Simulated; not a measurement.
Input

```yaml
crystal:
  lattice:
    - [3.2785723797, 0.0, 0.0]
    - [-1.6392861899, 2.839326969, 0.0]
    - [0.0, 0.0, 5.3881655775]
  atoms:
    - { symbol: Tm, position: [0.3333333333, 0.6666666667, 0.25], spin: 1.17 }
    - { symbol: Tm, position: [0.6666666667, 0.3333333333, 0.75], spin: 1.17 }
hamiltonian:
  xc: lda
  pseudopotentials:
    kind: paw
    paw:
      Tm: "pseudopotentials/Tm.paw"
basis:
  ecutwfc: 420
  fft_grid_basis: typed
kpoints:
  mp_grid: { grid: [14, 14, 8], shift: [0, 0, 0] }
magnetization:
  spin_polarized: true
scf:
  occupations: { method: fermi_dirac, width: 0.05 }
output:
  stress: true
```

and its output:

```
Warning: the record states the generating functional pbe (its physics header spells it `PBE`), which answers neither for hamiltonian.xc's functional nor for the lda family's — results may be inconsistent (PPs are generated against a specific XC)
Warning: where this run starts from atoms, the 4f shell of Tm (site 0, from 0) starts with a moment of 1.50 μB, by Hund's first rule and in the place of the 1.17 μB that the deck gives it, the electrons of either spin spread evenly over its orbitals. The first iterations hold it so, then one of them chooses the order of the orbitals in the run's own bands; that SCF has its whole band count from the start. From atoms the spins of two such shells start parallel, and a state with them opposed can lie lower; the other sense is tried behind the close alone, where the run goes by scf.lower_state_search: standard or full and nothing bars that. To start from spheres of the given moment, with no order chosen, type scf.initial_density.shell_occupations: []
Warning: where this run starts from atoms, the 4f shell of Tm (site 1, from 0) starts with a moment of 1.50 μB, by Hund's first rule and in the place of the 1.17 μB that the deck gives it, the electrons of either spin spread evenly over its orbitals. The first iterations hold it so, then one of them chooses the order of the orbitals in the run's own bands; that SCF has its whole band count from the start. From atoms the spins of two such shells start parallel, and a state with them opposed can lie lower; the other sense is tried behind the close alone, where the run goes by scf.lower_state_search: standard or full and nothing bars that. To start from spheres of the given moment, with no order chosen, type scf.initial_density.shell_occupations: []
Engine: dft, x86_64-unknown-linux-gnu
Pseudopotentials: kind: paw
Pseudopotential: Tm, paw, valence charge 23, recommended cutoff 420 eV (normal) 
Functional definition: SPW92
  exchange = slater_x
  correlation = pw_c
Crystal: 2 atoms, lattice volume = 50.158 Å³
Basis set: ecut = 420 eV, 991 PW (Γ)
Bands: 30, of which v1, the nominal top of the filled ones, is band 23 counted from 1 (22 counted from 0)
Symmetry: 24 space group operations
Space group: P63/mmc (ITA 194), of the structure as read, at distance tolerance 3.7e-5 Å
Magnetic group: BNS 194.263 (UNI 1493), of the structure as read, at distance tolerance 3.7e-5 Å
k-points: 120 of 1568
Non-local potential: Tm, projectors of the file, l = 0: 3, l = 1: 2, l = 2: 2, l = 3: 3
PAW form: soft (Blöchl's): semilocal exchange-correlation on the pseudo side does not see the compensation charge
PAW frozen core: Tm, regenerated for the run's functional, and the local potential with it (the file was generated under x = pbe(κ = 0.804, μ = 0.2195149727645171), c = pbe(β = 0.06672455060314922))
PAW one-centre angular grid: Tm, 590 points (default); XC on 64 Gauss nodes
Initial density: superposition of atomic densities (chi_scale 0.1, normalization cell)
Initial wavefunctions: pseudopotential atomic-orbital guess
Functional: x = slater, c = lda
SCF iter   1: F=—  HF=-25364.888212 eV  |F-HF|=—  |Δ(HF+E_count)|=         —  Δρ=3.78e-2 (↑3.78e-2 ↓9.68e-3)  dr2=7.10e-1  dr2_m=1.15e-1  M=2.548 μB ∫|m|=2.739 μB  β_m=0.30  ethr=3.10e-3  ⟨swp⟩=6.8  Hψ=37195  notcnv=0  defer=4
spin=Collinear: Kerker preconditioning applied to the charge; magnetization (m = ρ↑ − ρ↓) channel mixes plain (no charge-response kernel on spin).
SCF iter   2: F=—  HF=-25364.477159 eV  |F-HF|=—  |Δ(HF+E_count)|=   4.11e-1  Δρ=2.05e-2 (↑2.05e-2 ↓5.81e-3)  dr2=1.34e-1  dr2_m=6.97e-2  M=2.509 μB ∫|m|=2.724 μB  β_m=0.40  ethr=1.54e-3  ⟨swp⟩=3.3  Hψ=16547  notcnv=0  defer=36
SCF iter   3: F=—  HF=-25364.435216 eV  |F-HF|=—  |Δ(HF+E_count)|=   4.19e-2  Δρ=1.35e-2 (↑1.35e-2 ↓3.20e-3)  dr2=9.70e-2  dr2_m=1.94e-2  M=2.467 μB ∫|m|=2.729 μB  β_m=0.44  ethr=2.92e-4  ⟨swp⟩=3.4  Hψ=14591  notcnv=0  defer=59
SCF iter   4: F=—  HF=-25364.484120 eV  |F-HF|=—  |Δ(HF+E_count)|=   4.89e-2  Δρ=3.91e-3 (↑1.56e-3 ↓3.91e-3)  dr2=4.75e-3  dr2_m=1.60e-3  M=2.403 μB ∫|m|=2.707 μB  β_m=0.72  ethr=2.11e-4  ⟨swp⟩=3.6  Hψ=14612  notcnv=0  defer=61
SCF iter   5: F=—  HF=-25364.531160 eV  |F-HF|=—  |Δ(HF+E_count)|=         —  Δρ=7.14e-2 (↑6.36e-3 ↓7.14e-2)  dr2=1.67e0  dr2_m=5.37e-1  M=1.910 μB ∫|m|=2.137 μB  β_m=0.72  ethr=1.03e-5  ⟨swp⟩=2.7  Hψ=16258  notcnv=0  defer=57
Mixer restart at iter 5: flushing history
Error: SIGTERM received: cancelled by the caller after 5 completed SCF iterations
```

The calculation hadn't finished when its time ran out.

With an open f shell the SCF can settle in more than one state.

The run behind this (2 atoms in its input) was stopped at its time limit after 16 min of wall time on 4 threads (processor not recorded). The program was a development build.
